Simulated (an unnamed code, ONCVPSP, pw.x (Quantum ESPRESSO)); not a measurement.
**Equation-of-state test of one ONCV potential (Si (Z = 14))**

- Element: Si
- Generator: ONCVPSP 4.0.1.1 (patched build)
- Type: optimised norm-conserving Vanderbilt (ONCV)
- Functional: PBEsol
- Relativity: scalar-relativistic
- Frozen core: [Ne]
- Valence charge: 4
- Reference configuration: 3s2 3p2
- Partial waves: 3s: rc 1.70 bohr, ncon 4, nbas 7, qcut 3.5 1/bohr, 1 projector; 3p: rc 1.85 bohr, ncon 5, nbas 9, qcut 4.6 1/bohr, 2 projectors, debl 1.6 Ha; d scattering state at 0.07 Ha: rc 1.45 bohr, ncon 3, nbas 7, qcut 6.2 1/bohr, 2 projectors, debl 3.5 Ha
- Local potential: polynomial inside 1.00 bohr (lpopt 5, dvloc0 -1 Ha)
- Core correction: none

Crystal test: fcc Si in pw.x 7.5, no spin, 15³ k-points, Fermi–Dirac smearing 0.01 Ry, cutoffs 80/320 Ry. The lattice is a test structure that the element need not adopt, and mesh and smearing are coarse.

pw.x input:

```
&control
  calculation='scf', prefix='x', pseudo_dir='./', outdir='./tmp', tstress=.true., disk_io='none'
/
&system
  ibrav=0, nat=1, ntyp=1, ecutwfc=80, ecutrho=320, nbnd=9,
  occupations='smearing', smearing='fd', degauss=0.01
/
&electrons
  conv_thr=1e-09, mixing_beta=0.4, electron_maxstep=70
/
ATOMIC_SPECIES
Si 1.0 Si.UPF
CELL_PARAMETERS angstrom
  0.00000000 1.91297673 1.91297673
  1.91297673 0.00000000 1.91297673
  1.91297673 1.91297673 0.00000000
ATOMIC_POSITIONS crystal
Si 0.0000 0.0000 0.0000
K_POINTS automatic
15 15 15 0 0 0
```

```bash
pw.x < Si.scf.in > Si.scf.out
```

Q: How does the run end?

A: Failed: no self-consistency to 1e-9 Ry within 70 iterations. Note: ghosts flagged at negative energy: s at -6.0 eV; no localised positive-energy state flagged. A true bound ghost makes a file unfit for plane-wave use. Atomic configuration tests: 4 of 4 tests not solved or not reliable. The log shows:

```
     lattice parameter (alat)  =       5.1124  a.u.
     unit-cell volume          =      94.4834 (a.u.)^3
     number of electrons       =         4.00
     number of Kohn-Sham states=            9
     kinetic-energy cutoff     =      80.0000  Ry
     charge density cutoff     =     320.0000  Ry
     scf convergence threshold =      1.0E-09
     Exchange-correlation= PBESOL
     number of k points=   120  Fermi-Dirac smearing, width (Ry)=  0.0100
     iteration #  1     ecut=    80.00 Ry     beta= 0.40
     total energy              =      -8.10704245 Ry
     estimated scf accuracy    <       0.98430624 Ry
     iteration #  2     ecut=    80.00 Ry     beta= 0.40
     negative rho (up, down):  1.894E+00 0.000E+00
     total energy              =     -24.02607230 Ry
     estimated scf accuracy    <       1.30531179 Ry
     iteration #  3     ecut=    80.00 Ry     beta= 0.40
     total energy              =      -5.68845056 Ry
     estimated scf accuracy    <      25.36196768 Ry
     iteration #  4     ecut=    80.00 Ry     beta= 0.40
     negative rho (up, down):  3.025E-01 0.000E+00
     total energy              =      -7.95434873 Ry
     estimated scf accuracy    <       1.25120669 Ry
     [... 62 iterations left out ...]
     iteration # 67     ecut=    80.00 Ry     beta= 0.40
     total energy              =      -8.04476668 Ry
     estimated scf accuracy    <       0.04465565 Ry
     iteration # 68     ecut=    80.00 Ry     beta= 0.40
     total energy              =      -7.89585658 Ry
     estimated scf accuracy    <       0.53144096 Ry
     iteration # 69     ecut=    80.00 Ry     beta= 0.40
     total energy              =      -8.35692974 Ry
     estimated scf accuracy    <       3.43765483 Ry
     iteration # 70     ecut=    80.00 Ry     beta= 0.40
     total energy              =      -8.50177721 Ry
     estimated scf accuracy    <       3.87112820 Ry
     convergence NOT achieved after  70 iterations: stopping
     Message from routine punch:
     Nothing written, as per user request (disk_io='none')
```
